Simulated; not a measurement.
Cu started on an In site and Cu started on an In site, 3.84 Å apart on the ideal sites in bixbyite In2O3, 80 atoms, charge 0

Computed with DFT, PBEsol, PAW, plane waves.

Command:

```sh
dft run in.yaml --threads 8 --pin off --max-ram 118750MiB --runs-dir r --events-out ev --progress --plain --backend cuda --devices 0, --max-vram 170GiB
```

The input less its lattice and atoms (starting moments on atoms near the defect: 2 μB in all):

```yaml
crystal:
  symmetry: { detect: false }
kpoints:
  mp_grid: { grid: [1, 1, 1], shift: [0.25, 0.25, 0.25] }
hamiltonian:
  xc: pbesol
magnetization:
  spin_polarized: true
scf:
  occupations: { method: fermi_dirac, width: 0.01 }
relax:
  f_tol: 0.03
  max_steps: 80
  escape_saddle: false
  adjacent_minimum: "off"
output:
  forces: true
  eigenvalues: true
  populations: true
```

Start:

```xyz
80
Lattice="10.1614 0.0000 0.0000 0.0000 10.1614 0.0000 0.0000 0.0000 10.1614" Properties=species:S:1:pos:R:3 pbc="T T T"
Cu    2.5466    2.5457    2.5649
Cu    5.4502    5.0679    2.5697
In    4.7757   10.1592    2.5589
In    0.3571   10.1582    7.6405
In    2.5161    4.7557    0.0064
In    7.6302    0.3470    0.0147
In    0.0187    2.5483    4.7059
In    0.0232    7.6154    0.3567
In    0.3360    5.0539    2.5639
In    2.5456    0.3287    5.0928
In    5.0481    2.5416    0.3239
In    7.6431    5.4227    0.0108
In    2.5727    9.8064    0.0065
In    5.1088    2.5458    5.4335
In    5.4333   10.1500    7.6255
In    9.8351    0.0030    2.5159
In    7.6362    2.5356    2.5258
In    7.5914    4.7044    5.0494
In    2.5542    5.4269    5.0603
In    0.0106    7.6313    5.3986
In    0.0168    2.5451    9.8268
In    2.5238    7.6420    2.5420
In    5.0864    7.6001    4.6788
In    2.5201    2.5189    7.6218
In    4.7235    5.0635    7.5841
In    7.6127    7.6180    7.5981
In    2.5342    7.6165    7.6222
In    7.6126    7.6019    2.5662
In    7.6202    2.5394    7.6106
In    9.8117    5.0912    7.6620
In    7.6260    9.8238    5.0967
In    5.0934    7.6404    9.8083
O     3.9614    1.5573    3.9035
O     6.1697    3.5062    3.9237
O     1.1086    1.5676    6.2726
O     3.8541    3.9588    1.5419
O     3.8727    6.2223    3.4938
O     6.2484    1.1187    1.5688
O     1.5426    3.8980    3.9706
O     3.5473    3.9019    6.1565
O     1.5520    6.2722    1.1365
O     1.1564    3.5096    1.1794
O     1.1985    1.1274    3.5300
O     3.5111    1.1989    1.1594
O     6.1675    6.6749    1.1727
O     3.9448    8.6159    1.1921
O     8.5935    8.9891    1.1427
O     6.6402    3.8552    1.1244
O     8.9446    1.1285    8.5933
O     6.6270    1.2356    6.1768
O     8.5712    1.2010    3.9853
O     3.8657    1.1023    6.6189
O     9.0489    3.4878    6.2503
O     9.0623    1.5746    1.1780
O     8.9595    3.9770    3.5293
O     8.9772    6.2297    1.5743
O     1.1181    8.5838    8.9497
O     1.2219    6.1969    6.6554
O     1.2001    3.9600    8.5797
O     1.0978    6.6429    3.8910
O     6.2634    9.0639    3.4947
O     1.2113    9.0530    1.5575
O     3.5098    8.9627    3.9406
O     1.5581    8.9495    6.1784
O     3.5197    6.3206    9.0499
O     3.9442    3.5217    8.9346
O     6.2109    1.5899    8.9521
O     1.5449    1.2171    9.0421
O     9.0544    6.6781    8.9976
O     8.9542    9.0630    6.6731
O     6.6438    8.9989    9.0593
O     6.2092    8.5789    6.2908
O     3.9473    6.6770    6.2476
O     9.0675    8.6093    3.8735
O     6.2794    6.1928    8.5855
O     6.2667    3.9651    6.6504
O     3.8707    9.0648    8.6098
O     8.5660    6.2874    6.2061
O     6.6776    6.3112    3.9861
O     8.6037    3.8932    9.0419
```

Steps:

| step | energy less the first (eV) | largest force component (eV/Å) |
| --- | --- | --- |
| start | 0.000 | 1.223 |
| 1 | -0.962 | 0.406 |
| 2 | -1.207 | 0.108 |
| 3 | -1.214 | 0.027 |

End:

```xyz
80
Lattice="10.1614 0.0000 0.0000 0.0000 10.1614 0.0000 0.0000 0.0000 10.1614" Properties=species:S:1:pos:R:3 pbc="T T T"
Cu    2.5692    2.5633    2.5652
Cu    5.4338    5.0586    2.5630
In    4.7007    0.0459    2.5663
In    0.3364    0.0005    7.6113
In    2.5954    4.7112    0.0569
In    7.6054    0.3596   10.1609
In    0.0384    2.5661    4.7063
In    0.0010    7.6155    0.3372
In    0.3930    5.0441    2.5144
In    2.5140    0.3716    5.0413
In    5.0579    2.5596    0.4240
In    7.5892    5.4258    0.0312
In    2.5293    9.8528    0.0238
In    5.0448    2.5699    5.3970
In    5.4130    0.0094    7.6113
In    9.8331    0.0177    2.5277
In    7.6043    2.5662    2.5642
In    7.6091    4.7386    5.0613
In    2.5919    5.3993    5.0290
In    0.0093    7.6067    5.4045
In    0.0208    2.5433    9.8514
In    2.5858    7.5929    2.5161
In    5.0975    7.5931    4.6938
In    2.5344    2.5457    7.6335
In    4.7307    5.0886    7.6303
In    7.6139    7.6246    7.6156
In    2.5341    7.6211    7.6063
In    7.6044    7.6068    2.5126
In    7.6122    2.5462    7.6247
In    9.8122    5.0805    7.6283
In    7.6213    9.8162    5.0708
In    5.0651    7.6232    9.8253
O     3.8717    1.6449    3.8457
O     6.1441    3.5654    3.8589
O     1.1114    1.5782    6.2670
O     3.9227    3.9578    1.6814
O     3.9752    6.1498    3.4499
O     6.2670    1.1323    1.5900
O     1.6608    3.8333    3.8824
O     3.4957    3.8905    6.2323
O     1.5812    6.2648    1.1043
O     1.2465    3.4321    1.2536
O     1.2358    1.1991    3.4333
O     3.4349    1.2766    1.2138
O     6.1259    6.6078    1.2275
O     3.9637    8.6482    1.1885
O     8.5862    8.9730    1.1093
O     6.5853    3.9590    1.2348
O     8.9664    1.1282    8.5980
O     6.6351    1.2088    6.1840
O     8.6099    1.2039    3.9624
O     3.8743    1.1290    6.6211
O     9.0439    3.5188    6.2753
O     9.0206    1.5970    1.2031
O     8.9904    3.9691    3.5131
O     8.9818    6.1908    1.5604
O     1.1167    8.6002    8.9621
O     1.1966    6.1826    6.6282
O     1.1897    3.9685    8.6389
O     1.1640    6.6199    3.8687
O     6.2740    9.0478    3.4975
O     1.1982    9.0226    1.5762
O     3.5106    8.9615    3.9573
O     1.5628    8.9725    6.1782
O     3.5036    6.2786    9.0402
O     3.9691    3.5112    8.9992
O     6.1786    1.5899    8.9887
O     1.5697    1.1981    9.0342
O     9.0296    6.6475    8.9581
O     8.9609    9.0410    6.6392
O     6.6384    8.9711    9.0382
O     6.1932    8.5840    6.2598
O     3.9639    6.6469    6.2516
O     9.0478    8.5831    3.8647
O     6.2749    6.2042    8.6008
O     6.2680    3.9680    6.6408
O     3.8692    9.0562    8.5910
O     8.5726    6.2853    6.1736
O     6.6246    6.2125    3.8615
O     8.5713    3.8799    9.0814
```

The run converged.

Time: 6 s of wall time on one NVIDIA GB200 with 8 processor threads, on a host shared with other runs; peak host memory 2.1 GiB.

Question: How much energy did the relaxation gain, and which atom moved most?

Answer: 1.21 eV in 3 steps, from a start with small random displacements; atom 79 (O) moved 0.17 Å, the median atom 0.04 Å (drift of the whole cell removed).

The moment started at 2 μB and ended at 4.0 μB; no other spin state is shown. The one k point has no symmetry partners, which can distort the end along one axis.
